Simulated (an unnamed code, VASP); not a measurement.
## In5GaAsP5 in two plane-wave programs

Aim: how closely do two programs agree when they are given the same cell, functional and k mesh? The cell is taken from a series of runs on this material, whose earlier steps may have relaxed, scaled, displaced or heated it; both programs get it as it stands.

Method: plane waves, with VASP 6.6.1 beside it; PBEsol, spin-orbit coupling, in the unnamed code.

## 1. The structure

The cell holds 12 atoms: 5 In, 5 P, 1 Ga and 1 As. Cell: a = 4.133 Å, b = 4.125 Å, c = 17.537 Å, α = 90.0°, β = 90.0°, γ = 90.0°. It derives from InP. The structure's axis is c.

## 2. VASP: single point, PBEsol, spin-orbit coupling

With cell and atoms fixed, the geometry can't cause a difference; cores, projectors, grids and the points listed under the comparison can.

Lines of VASP's logs that name or quote its potential files are left out.

INCAR

```
SYSTEM = In5GaAsP5
PREC = Accurate
ENCUT = 400
EDIFF = 1E-06
NELM = 200
ISMEAR = -1
SIGMA = 0.02
LREAL = .FALSE.
ALGO = Normal
GGA = PS
LNONCOLLINEAR = .TRUE.
MAGMOM = 0 0 0 0 0 0 0 0 0 0 0 0 0 0 0 0 0 0 0 0 0 0 0 0 0 0 0 0 0 0 0 0 0 0 0 0
NBANDS = 132
GGA_COMPAT = .FALSE.
LASPH = .TRUE.
LSORBIT = .TRUE.
LORBIT = 11
LWAVE = .FALSE.
LCHARG = .FALSE.
ISIF = 2
EFERMI = MIDGAP
KPAR = 2
```

POSCAR

```
In5GaAsP5
1.0
    4.1332598782      0.0000000000      0.0000000000
    0.0000000000      4.1253048562      0.0000000000
    0.0000000000      0.0000000000     17.5367592594
In P Ga As
5 5 1 1
Direct
    0.0000000000      1.0000000000      0.0409443277
    0.5000000000      0.5000000000      0.2098120849
    0.0000000000      1.0000000000      0.3785383870
    0.5000000000      0.5000000000      0.5472457918
    0.0000000000      1.0000000000      0.7158660317
    0.5000000000      1.0000000000      0.1251862792
    0.0000000000      0.5000000000      0.2940255058
    0.5000000000      1.0000000000      0.4627472475
    0.0000000000      0.5000000000      0.6314348115
    0.5000000000      1.0000000000      0.8007035066
    0.5000000000      0.5000000000      0.8727902691
    0.0000000000      0.5000000000      0.9499982473
```

KPOINTS

```
Automatic mesh
0
Gamma
6 6 2
0 0 0
```

Potentials, in the order of the species: In_d, P, Ga_d and As (PBE family, release 64).

On the command line:

```sh
mpirun -np 2 vasp_ncl
```

Numbers of over 12 decimals in the logs are rounded to 6 here.

Output:

```text
[banner, memory and clock lines left out]
running    2 mpi-ranks, on    1 nodes
 distrk:  each k-point on    1 cores,    2 groups
 distr:  one band on    1 cores,    1 groups

 POSCAR found type information on POSCAR InP GaAs
 POSCAR found :  4 types and      12 ions
|                                                                             |
|               ----> ADVICE to this user running VASP <----                  |
|                                                                             |
|     You enforced a specific xc type in the INCAR file but a different       |
|     [... a line on the potential file left out ...]
|     I HOPE YOU KNOW WHAT YOU ARE DOING!                                     |
|                                                                             |

 LDA part: xc-table for (Slater+PW92), standard interpolation
 POSCAR, INCAR and KPOINTS ok, starting setup
 FFT: planning ... GRIDC
 FFT: planning ... GRID_SOFT
 FFT: planning ... GRID
 WAVECAR not read
 entering main loop
       N       E                     dE             d eps       ncg     rms          rms(c)
DAV:   1     0.112124185276E+04    0.11212E+04   -0.38966E+04  8448   0.167E+03
DAV:   2     0.159793366265E+03   -0.96145E+03   -0.93612E+03  8472   0.480E+02
DAV:   3    -0.376719034961E+02   -0.19747E+03   -0.18688E+03  9620   0.220E+02
DAV:   4    -0.563261906031E+02   -0.18654E+02   -0.18364E+02 10536   0.649E+01
DAV:   5    -0.571617069686E+02   -0.83552E+00   -0.83075E+00 12688   0.140E+01    0.140E+01
DAV:   6    -0.551639976641E+02    0.19977E+01   -0.41212E+00 11632   0.186E+01    0.705E+00
DAV:   7    -0.550109797955E+02    0.15302E+00   -0.20174E+00 13024   0.617E+00    0.264E+00
DAV:   8    -0.549908355480E+02    0.20144E-01   -0.18193E-01 11360   0.306E+00    0.206E+00
DAV:   9    -0.549900780528E+02    0.75750E-03   -0.61791E-02 11760   0.131E+00    0.974E-01
DAV:  10    -0.549887056981E+02    0.13724E-02   -0.22686E-02 11552   0.132E+00    0.416E-01
DAV:  11    -0.549887528907E+02   -0.47193E-04   -0.38359E-03 10544   0.539E-01    0.133E-01
DAV:  12    -0.549887756798E+02   -0.22789E-04   -0.42736E-04 13520   0.122E-01    0.105E-01
DAV:  13    -0.549887771086E+02   -0.14288E-05   -0.23610E-05 11952   0.218E-02    0.107E-01
DAV:  14    -0.549887654625E+02    0.11646E-04   -0.91365E-06 11672   0.221E-02    0.928E-02
DAV:  15    -0.549887955061E+02   -0.30044E-04   -0.98616E-05  9864   0.422E-02    0.122E-01
DAV:  16    -0.549887946435E+02    0.86256E-06   -0.15230E-05 10404   0.201E-02    0.110E-01
DAV:  17    -0.549887925501E+02    0.20934E-05   -0.16931E-06  7376   0.580E-03    0.982E-02
DAV:  18    -0.549887887009E+02    0.38492E-05   -0.42185E-06  8336   0.872E-03    0.527E-02
DAV:  19    -0.549887877157E+02    0.98516E-06   -0.23804E-06  8240   0.601E-03
   1 F= -.54988788E+02 E0= -.54988787E+02  d E =-.569559E-06  mag=    -0.0000     0.0000    -0.0000
```

OUTCAR, selected parts (step 2):

```text
ion  position               nearest neighbor table
   1  0.000  0.000  0.041-   6 2.54   6 2.54  12 2.61  12 2.61
   2  0.500  0.500  0.210-   7 2.54   7 2.54   6 2.54   6 2.54
   3  0.000  0.000  0.379-   7 2.54   7 2.54   8 2.54   8 2.54
   4  0.500  0.500  0.547-   8 2.54   8 2.54   9 2.54   9 2.54
   5  0.000  0.000  0.716-   9 2.54   9 2.54  10 2.55  10 2.55
   6  0.500  0.000  0.125-   1 2.54   1 2.54   2 2.54   2 2.54
   7  0.000  0.500  0.294-   3 2.54   3 2.54   2 2.54   2 2.54
   8  0.500  0.000  0.463-   4 2.54   4 2.54   3 2.54   3 2.54
   9  0.000  0.500  0.631-   5 2.54   5 2.54   4 2.54   4 2.54
  10  0.500  0.000  0.801-  11 2.42  11 2.42   5 2.55   5 2.55
  11  0.500  0.500  0.873-  10 2.42  10 2.42  12 2.47  12 2.47
  12  0.000  0.500  0.950-  11 2.47  11 2.47   1 2.61   1 2.61

  LATTYP: Found a simple orthorhombic cell.
 ALAT       =     4.1253048562
 B/A-ratio  =     1.0019283477
 C/A-ratio  =     4.2510214083

 Subroutine GETGRP returns: Found  4 space group operations
 (whereof  4 operations were pure point group operations)

The static configuration has the point symmetry C_2v.

 Found     32 irreducible k-points:

   k-points           NKPTS =     32   k-points in BZ     NKDIM =     32   number of bands    NBANDS=    132

   dimension x,y,z NGX =    28 NGY =   28 NGZ =  120
   dimension x,y,z NGXF=    56 NGYF=   56 NGZF=  240

   ENCUT  =  400.0 eV  29.40 Ry    5.42 a.u.   6.74  6.73 28.60*2*pi/ulx,y,z

   NELECT =     108.0000    total number of electrons

 k-points in reciprocal lattice and weights: Automatic mesh
   0.00000000  0.00000000  0.00000000       0.014
   0.16666667  0.00000000  0.00000000       0.028
   0.33333333  0.00000000  0.00000000       0.028
   0.50000000  0.00000000  0.00000000       0.014
   0.00000000  0.16666667  0.00000000       0.028
   0.16666667  0.16666667  0.00000000       0.056
   0.33333333  0.16666667  0.00000000       0.056
   0.50000000  0.16666667  0.00000000       0.028
   0.00000000  0.33333333  0.00000000       0.028
[...]
0.33333333  0.50000000  0.50000000       0.028
   0.50000000  0.50000000  0.50000000       0.014

 average (electrostatic) potential at core
       1 -95.7666       2 -95.7953       3 -95.7944       4 -95.7915       5 -95.7780
       6 -83.0705       7 -83.0578       8 -83.0552       9 -83.0552      10 -83.1655
      11 -65.0660      12 -48.8706

 E-fermi :   5.1210

 k-point     1 :       0.0000    0.0000    0.0000
  band No.  band energies     occupation
    ...
    104       4.7201      1.00000
    105       4.8476      1.00000
    106       4.8476      1.00000
    107       4.9208      0.99996
    108       4.9208      0.99996
    109       5.3206      0.00005
    110       5.3206      0.00005
    111       6.3599      0.00000
    112       6.3599      0.00000
    113       6.4918      0.00000
    ...

 k-point     2 :       0.1667    0.0000    0.0000
  band No.  band energies     occupation
    ...
    104       4.2122      1.00000
    105       4.2576      1.00000
    106       4.3014      1.00000
    107       4.7945      1.00000
    108       4.8073      1.00000
    109       6.3358      0.00000
    110       6.3506      0.00000
    111       6.7277      0.00000
    112       6.7300      0.00000
    113       6.9495      0.00000
    ...

 k-point     3 :       0.3333    0.0000    0.0000
  band No.  band energies     occupation
    ...
    104       4.0724      1.00000
    105       4.2041      1.00000
    106       4.2115      1.00000
    107       4.5047      1.00000
    108       4.5147      1.00000
    109       6.0818      0.00000
    110       6.0858      0.00000
    111       6.3584      0.00000
    112       6.3607      0.00000
    113       6.9423      0.00000
    ...

  Total       -0.1166118     -0.2061105     -0.1313141      0.0000000      0.0000000      0.0000000
  in kB       -0.6248200     -1.1043651     -0.7035967      0.0000000      0.0000000      0.0000000
  external PRESSURE =      -0.8109273 kB  Pullay stress =       0.0000000 kB

  energy-cutoff  :      400.00
  volume of cell :      299.02
      direct lattice vectors                 reciprocal lattice vectors
     4.133259878  0.000000000  0.000000000     0.241939783  0.000000000  0.000000000
     0.000000000  4.125304856  0.000000000     0.000000000  0.242406327  0.000000000
     0.000000000  0.000000000 17.536759259     0.000000000  0.000000000  0.057023079

 POSITION                                       TOTAL-FORCE (eV/Angst)
 -----------------------------------------------------------------------------------
      0.00000      0.00000      0.71803         0.000000      0.000000      0.003068
      2.06663      2.06265      3.67942         0.000000      0.000000     -0.002228
      0.00000      0.00000      6.63834         0.000000      0.000000     -0.004788
      2.06663      2.06265      9.59692         0.000000      0.000000     -0.002093
      0.00000      0.00000     12.55397         0.000000      0.000000     -0.004708
      2.06663      0.00000      2.19536         0.000000      0.000000      0.004834
      0.00000      2.06265      5.15625         0.000000      0.000000      0.002269
      2.06663      0.00000      8.11509         0.000000      0.000000      0.003072
      0.00000      2.06265     11.07332         0.000000      0.000000      0.001519
      2.06663      0.00000     14.04174         0.000000      0.000000      0.009864
      2.06663      2.06265     15.30591         0.000000      0.000000     -0.022355
      0.00000      2.06265     16.65989         0.000000      0.000000      0.011547
 -----------------------------------------------------------------------------------
    total drift:                                0.000000      0.000000     -0.001905

  FREE ENERGIE OF THE ION-ELECTRON SYSTEM (eV)
  ---------------------------------------------------
  free  energy   TOTEN  =       -54.9887877157 eV

  energy  without entropy=      -54.9887871462  energy(sigma->0) =      -54.98878743

 Spin-Orbit-Coupling matrix elements
 Ion:    1  E_soc:     -0.0733154
 Ion:    2  E_soc:     -0.0721981
 Ion:    3  E_soc:     -0.0722090
 Ion:    4  E_soc:     -0.0722146
 Ion:    5  E_soc:     -0.0724549
 Ion:    6  E_soc:     -0.0011340
 Ion:    7  E_soc:     -0.0011213
 Ion:    8  E_soc:     -0.0011174
 Ion:    9  E_soc:     -0.0011201
 Ion:   10  E_soc:     -0.0010190
 Ion:   11  E_soc:     -0.0114780
 Ion:   12  E_soc:     -0.0246110

 total charge
# of ion       s       p       d       tot
------------------------------------------
    1        0.838   0.770   9.894  11.503
    2        0.829   0.773   9.900  11.503
    3        0.829   0.774   9.900  11.503
    4        0.829   0.774   9.900  11.503
    5        0.830   0.777   9.898  11.505
    6        1.029   1.474   0.000   2.503
    7        1.028   1.476   0.000   2.505
    8        1.028   1.477   0.000   2.505
    9        1.028   1.477   0.000   2.505
   10        1.028   1.464   0.000   2.492
   11        0.871   0.762   9.996  11.629
   12        1.216   1.577   0.026   2.819
--------------------------------------------------
tot         11.383  13.577  59.514  84.474

 magnetization (x)
# of ion       s       p       d       tot
------------------------------------------
    1        0.000   0.000   0.000   0.000
    2        0.000   0.000   0.000   0.000
    3        0.000   0.000   0.000   0.000
    4        0.000   0.000   0.000   0.000
    5        0.000   0.000   0.000   0.000
    6        0.000   0.000   0.000   0.000
    7        0.000   0.000   0.000   0.000
    8        0.000   0.000   0.000   0.000
    9        0.000   0.000   0.000   0.000
   10        0.000   0.000   0.000   0.000
   11        0.000   0.000   0.000   0.000
   12        0.000   0.000   0.000   0.000
--------------------------------------------------
tot          0.000   0.000   0.000   0.000

 magnetization (y)
# of ion       s       p       d       tot
------------------------------------------
    1        0.000   0.000   0.000   0.000
    2        0.000   0.000   0.000   0.000
    3        0.000   0.000   0.000   0.000
    4        0.000   0.000   0.000   0.000
    5        0.000   0.000   0.000   0.000
    6        0.000   0.000   0.000   0.000
    7        0.000   0.000   0.000   0.000
    8        0.000   0.000   0.000   0.000
    9        0.000   0.000   0.000   0.000
   10        0.000   0.000   0.000   0.000
   11        0.000   0.000   0.000   0.000
   12        0.000   0.000   0.000   0.000
--------------------------------------------------
tot          0.000   0.000   0.000   0.000

 magnetization (z)
# of ion       s       p       d       tot
------------------------------------------
    1        0.000   0.000   0.000   0.000
    2        0.000   0.000   0.000   0.000
    3        0.000   0.000   0.000   0.000
    4        0.000   0.000   0.000   0.000
    5        0.000   0.000   0.000   0.000
    6        0.000   0.000   0.000   0.000
    7        0.000   0.000   0.000   0.000
    8        0.000   0.000   0.000   0.000
    9        0.000   0.000   0.000   0.000
   10        0.000   0.000   0.000   0.000
   11        0.000   0.000   0.000   0.000
   12        0.000   0.000   0.000   0.000
--------------------------------------------------
tot          0.000   0.000   0.000   0.000

[... 3 further parts left out ...]
```

The run ends at a pressure of -0.08 GPa, with forces up to 0.022 eV/Å.

[end of part 1 of 2]

[Lines on the potential files, build, host, timing and source positions are cut from VASP's logs without a mark.]

[Logs are printed without paths, hosts, clocks, repeated set-up lines and the standing remarks that a program may print on its own settings, such as how far it seeks lower states.]

[Hosts, paths, dates, database ids (printed as entryN), source tags and the programs' standing remarks are cut or masked in the printed files.]

[VASP runs that did not converge can be left out without a line of their own.]
